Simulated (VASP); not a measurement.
Runs of VASP 6.6.1 on ZnP. Symmetry: Pm-3m, No. 221, cubic system. The conventional cell has a = 3.419 Å, b = 3.419 Å, c = 3.419 Å, α = 90.00°, β = 90.00°, γ = 90.00°. Zn (site symmetry m-3m) has 8 P at 2.96 Å as nearest neighbours. P (site symmetry m-3m) has 8 Zn at 2.96 Å as nearest neighbours. The cell was built by a generator and needn't be a form met in nature.

| task | level | potentials or basis | cell | cutoff (eV) | smearing | k mesh for the DOS | gap on the mesh (eV) | pressure (GPa) |
| --- | --- | --- | --- | --- | --- | --- | --- | --- |
| band structure | SCAN | VASP PAW PBE potentials, release 64 (Zn, P) | as given | 520 | fermi-dirac 0.05 eV | - | - | -13.9 |
| relaxation of cell and atoms | PBE | VASP PAW PBE potentials, release 64 (Zn, P) | relaxed | 600 | gaussian 0.05 eV | - | none | 0.1 |
| band structure | AM05 | VASP PAW PBE potentials, release 64 (Zn, P) | as given | 520 | fermi-dirac 0.05 eV | - | - | -14.9 |
| band structure | r2SCAN | VASP PAW PBE potentials, release 64 (Zn, P) | as given | 520 | fermi-dirac 0.05 eV | - | - | -13.4 |
| band structure | BLYP | VASP PAW PBE potentials, release 64 (Zn, P) | as given | 520 | fermi-dirac 0.05 eV | - | - | -6.5 |
| band structure | LDA | VASP PAW LDA potentials, release 64 (Zn, P) | as given | 520 | fermi-dirac 0.05 eV | - | - | -16.2 |
| band structure | PBEsol | VASP PAW PBE potentials, release 64 (Zn, P) | as given | 520 | fermi-dirac 0.05 eV | - | - | (b) |
| band structure | PW91 | VASP PAW PBE potentials, release 64 (Zn, P) | as given | 520 | fermi-dirac 0.05 eV | - | - | (a) |
| band structure | TPSS | VASP PAW PBE potentials, release 64 (Zn, P) | as given | 520 | fermi-dirac 0.05 eV | - | - | -13.1 |
| relaxation of the atoms | RPBE | VASP PAW PBE potentials, release 64 (Zn, P) | atoms relaxed | 520 | gaussian 0.05 eV | - | none | -10.1 |

Alike in all rows: no spin polarisation; k mesh 8 × 8 × 8.

Estimate the missing entries.

(a) -11.6; (b) -14.8.

Caveats: the PAW data sets were made with another functional, which shifts forces and pressure a little (some runs).

A k mesh can miss the band edges.

A gap of «none» marks a metal or a gap under the smearing width.

Not every run made on this cell is shown here.

Cost: 10 timed runs behind this (inputs of 2 atoms) took 7.1 s to 2.3 min of wall time each (median 26 s), on one MPI rank of Intel Xeon 6975P-C (Granite Rapids) or Intel Xeon Platinum 8488C (Sapphire Rapids). For example: RPBE relaxation, 7.1 s; LDA band structure, 24 s; AM05 band structure, 26 s; PBEsol band structure, 26 s; r2SCAN band structure, 1.7 min; TPSS band structure, 2.3 min. Launch command: `mpirun -np 1 vasp_std > vasp.out`. This isn't a like-for-like benchmark. The hosts were shared with other jobs, which can slow a run.
